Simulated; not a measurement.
Crystal: ReSe2.

```xyz
3
Lattice="3.7208 0.0000 0.0000 -1.8604 3.2223 0.0000 0.0000 0.0000 6.0024" Properties=species:S:1:pos:R:3 pbc="T T T"
Re    0.0000    0.0000    0.0000
Se    0.0000    2.1482    1.5126
Se    1.8604    1.0741    4.4898
```

The cell comes from a database or a generator and needn't be the stable form of this composition.

Program: an electronic-structure code. Alike in all runs: task single point; potentials or basis built-in PAW; cell as given; k mesh 6 × 6 × 3; cutoff (eV) 420; smearing gaussian 0.05 eV.

Problem. Order these runs on this cell by their pressure, lowest first.
A. level PBE+U; spin collinear, random start; U Re d U = 5 eV; hubbard projectors ortho-atomic (the default); double counting fll (the default)
B. level PBEsol+U; spin collinear, ferromagnetic start; U Re d U = 2 eV; hubbard projectors ortho-atomic (the default); double counting fll (the default)
C. level PBEsol; spin collinear, ferromagnetic start

Solution. C (-13.7 GPa), B (-6.9 GPa), A (1.2 GPa).

Caveats: this functional lacks dispersion, which binds the layers, so the pressure and a relaxed spacing across them are unreliable; the PAW data sets come from PBE, with cores solved anew for the run's functional, which leaves a small shift of forces and pressure (some runs); the magnetic or orbital state may not be the lowest (some runs).

Not every run made on this cell is shown here.

Wall-clock times with 3 atoms in the input: PBEsol single point, 3.4 s; PBEsol+U single point, 5.5 s; PBE+U single point, 5.9 s. They ran on 2 threads of Intel Xeon at 2.7 GHz. Launch command: `dft run input.yaml --threads 2 --pin off --max-ram 5632MiB --backend cpu --events-out ev --progress --plain --runs-dir out`. This isn't a like-for-like benchmark. The hosts were shared, so the times are rough. The program was a development build.
